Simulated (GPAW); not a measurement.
TiTe, 2 atoms in the cell. Symmetry: F-43m, No. 216, cubic system. The conventional cell has a = 6.621 Å, b = 6.621 Å, c = 6.621 Å, α = 90.00°, β = 90.00°, γ = 90.00°. Around Ti (site symmetry -43m) lie 4 Te at 2.87 Å. Te (site symmetry -43m) has 4 Ti at 2.87 Å as nearest neighbours. The cell comes from a database or a generator and needn't be the stable form of this composition.

```yaml
Program: GPAW 26.7.0
Task: single point
Functional: PBE
Potentials_or_basis: GPAW PAW data sets (gpaw-data 1.2.1)
Cutoff: 600 eV
Basis: pw
k_mesh: 5 × 5 × 5
Occupations: gaussian, width 0.05 eV
Spin: collinear spin, ferromagnetic start
Starting_moments: "[1.0, 0.0] μB"
Hubbard_terms: Ti d U = 6 eV
Maxiter: 150
```

Potentials or basis: GPAW PAW data sets (gpaw-data 1.2.1), pw.

Launch:

```sh
$ OMP_NUM_THREADS=1 python run.py
```

Hardware: 1 thread of Arm Neoverse V2 (shared host).

Question: How long does it take, and how much memory?

Answer: It took 21 s on 1 thread of Arm Neoverse V2 (shared host), peak memory 0.19 GiB. Counts: scf iterations 13, plane waves 2438, bands 19, k points 10.
